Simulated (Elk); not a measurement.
Eigenvalues along a path: Rh (bcc type), speed of light × 100

```
CELL_PARAMETERS angstrom
-1.48993 1.48993 1.48993
1.48993 -1.48993 1.48993
1.48993 1.48993 -1.48993
ATOMIC_POSITIONS crystal
Rh 0.00000 0.00000 0.00000
```

The cell is a prototype at a set volume, not relaxed; it needn't be the stable phase.

All numbers are LDA results (non-relativistic) from Elk 11.2.3 (with local patches), with a Γ-centred 18×18×18 k mesh, Fermi–Dirac smearing of 0.082 eV, R·Kmax = 7.5, lmax = 8, sphere radii Rh 2.32 bohr, no spin polarisation. Methods: all-electron APW+lo with Dirac cores.

This run: bcc, speed of light scaled by 100.

The speed of light is scaled for the sake of the experiment: × 100 is the non-relativistic limit, where spin–orbit splittings vanish.

Elk's basis wasn't converged run by run.

Path points, in fractions of the reciprocal vectors: Γ (0.000, 0.000, 0.000), H (0.500, -0.500, 0.500), N (0.000, 0.000, 0.500), P (0.250, 0.250, 0.250). The distance column jumps between branches of the path. Levels in eV from the Fermi level; bands 5 to 10, counted from the lowest band of the run. The gap is zero.

```
# k(1/Å) point b5 b6 b7 b8 b9 b10
0.000 Γ -7.08 -3.20 -3.20 -3.20 -0.54 -0.54
0.301 - -6.65 -3.18 -3.18 -3.03 -0.91 -0.39
0.602 - -5.55 -3.08 -3.08 -2.52 -1.91 0.04
0.904 - -4.45 -3.18 -2.70 -2.70 -1.73 0.99
1.205 - -4.44 -4.34 -1.93 -1.93 -0.78 2.97
1.506 - -5.45 -5.13 -0.78 -0.78 0.19 5.83
1.807 - -6.10 -5.98 0.51 0.51 0.89 8.84
2.109 H -6.32 -6.32 1.15 1.15 1.15 10.42
2.407 - -6.08 -6.00 0.24 0.48 1.21 9.86
2.705 - -5.53 -5.08 -1.60 -0.86 1.34 8.29
3.003 - -5.34 -3.60 -3.29 -1.50 1.51 6.05
3.301 - -5.83 -4.44 -1.71 -0.98 1.65 3.57
3.600 N -6.11 -4.84 -0.54 -0.13 1.71 1.79
3.898 - -5.92 -4.70 -0.70 -0.21 0.49 1.06
4.196 - -5.54 -4.32 -1.83 -0.87 -0.36 -0.35
4.494 - -5.75 -3.81 -3.07 -1.81 -1.00 -0.45
4.792 - -6.67 -3.37 -3.20 -2.82 -0.75 -0.51
5.090 Γ -7.08 -3.20 -3.20 -3.20 -0.54 -0.54
5.395 - -6.65 -3.33 -3.33 -2.74 -0.63 -0.63
5.699 - -5.58 -3.74 -3.74 -1.31 -0.70 -0.70
6.004 - -4.34 -4.23 -4.23 -0.57 -0.57 1.11
6.308 - -4.48 -4.48 -3.41 -0.33 -0.33 4.23
6.612 - -4.35 -4.35 -3.25 -0.12 -0.12 7.62
6.917 P -3.95 -3.95 -3.95 -0.04 -0.04 11.18
7.221 - -4.82 -3.54 -3.54 -0.13 -0.13 9.92
7.525 - -5.00 -3.54 -3.54 -0.22 -0.22 9.49
7.830 - -4.24 -4.24 -4.13 -0.01 -0.01 9.79
8.134 - -5.25 -5.25 -2.28 0.47 0.47 10.25
8.438 - -6.03 -6.03 -0.04 0.95 0.95 10.43
8.743 H -6.32 -6.32 1.15 1.15 1.15 10.42
10.569 P -3.95 -3.95 -3.95 -0.04 -0.04 11.18
10.832 - -4.50 -4.31 -3.07 -0.15 -0.06 8.74
11.096 - -5.11 -4.75 -1.81 -0.33 -0.09 6.29
11.359 - -5.83 -4.83 -0.49 -0.20 -0.12 3.93
11.623 N -6.11 -4.84 -0.54 -0.13 1.71 1.79
```
